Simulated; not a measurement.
**⁵⁷Fe Mössbauer parameters in LiFePO4**

Cell: a refined structure from the COD, its atoms then relaxed with PBE in this cell.

```
Li Fe P O
1.0
    10.32440    0.00000    0.00000
     0.00000    6.00640    0.00000
     0.00000    0.00000    4.69010
Li Fe P O
4 4 4 16
Cartesian
  0.0000 0.0000 0.0000
  5.1622 0.0000 2.3451
  5.1622 3.0032 2.3451
  0.0000 3.0032 0.0000
  2.9091 1.5016 4.5701
  2.2531 4.5048 2.2250
  8.0713 1.5016 2.4651
  7.4153 4.5048 0.1200
  0.9738 1.5016 1.9695
  4.1884 4.5048 4.3146
  6.1360 1.5016 0.3755
  9.3506 4.5048 2.7206
  0.9749 1.5016 3.5043
  4.1873 4.5048 1.1593
  6.1371 1.5016 3.5308
  9.3495 4.5048 1.1858
  4.7061 1.5016 0.9876
  0.4561 4.5048 3.3326
  9.8683 1.5016 1.3575
  5.6183 4.5048 3.7025
  1.7172 0.2659 1.3407
  3.4450 5.7405 3.6857
  6.8794 2.7373 1.0044
  8.6072 3.2691 3.3494
  8.6072 5.7405 3.3494
  6.8794 0.2659 1.0044
  3.4450 3.2691 3.6857
  1.7172 2.7373 1.3407
```

Sites (sets of like atoms) are named by element and the number of their first atom in this list.

Method: Kohn–Sham DFT, PBE+U (U = 4.0 eV on Fe d), plane waves and PAW, scalar-relativistic, collinear spin, 420 eV cutoff, Γ-centred 3×4×5 k-points, Fermi–Dirac smearing 0.02 eV. Start moments as typed (μB): 0 0 0 0 4 4 -4 -4 0 0 0 0 0 0 0 0 0 0 0 0 0 0 0 0 0 0 0 0 by atom.

Isomer shifts (against α-Fe) follow from the electron density at the nucleus, δ = α(ρ − ρ₀), with α = -0.366 mm s⁻¹ a₀³ and ρ₀ = 14904.00 a₀⁻³ from a line fitted to 10 measured compounds at this level of theory (rms miss 0.11 mm/s). ΔE_Q = ½eQV_zz(1 + η²/3)^½ with Q = 0.160 b for the 14.4 keV state. B_c is the Fermi-contact field along the atom's own moment; orbital and dipolar fields are not included.

Q: Where do the absorption lines lie when the magnetic splitting is averaged out (above the ordering temperature, with the gradients of this state)?

A: Fe (4 atoms a cell): δ = 1.26, |ΔE_Q| = 2.95 mm/s, a doublet at -0.22 and 2.74 mm/s.

Q: And the six lines of Fe from the contact field alone, leaving the quadrupole term aside?

A: With |B_c| = 29.8 T and nuclear moments 0.090604 and -0.15532 μN the lines lie at -3.55, -1.52, 0.50, 2.02, 4.04, 6.07 mm/s, in the ratio 3:2:1:1:2:3 for a powder.

The largest force is 0.3 eV/Å, so the atoms aren't at the calculated equilibrium and relaxing them would move these values. Runs of this kind can end above the lowest electronic state. With these PAW files V_zz is typically within 2 to 3 % of all-electron values, but misses above 10 % occur on Fe. The magnetic order is the one that the run reached from its start moments, not necessarily the measured one; the program found signs of a lower order. Semilocal functionals underestimate the core's spin polarisation, so contact fields of ionic iron come out too small in magnitude.

Timing: the run behind this (28 atoms in its input) took 3.6 min of wall time on 4 threads of Intel Xeon Platinum 8259CL (Skylake/Cascade Lake), with a peak memory of 4.3 GiB. Launch command: `dft run input.yaml --threads 4 --pin off --max-ram 10240MiB --backend cpu --events-out ev --progress --plain --runs-dir out`. The host was shared, so the time is rough. The program was a development build.
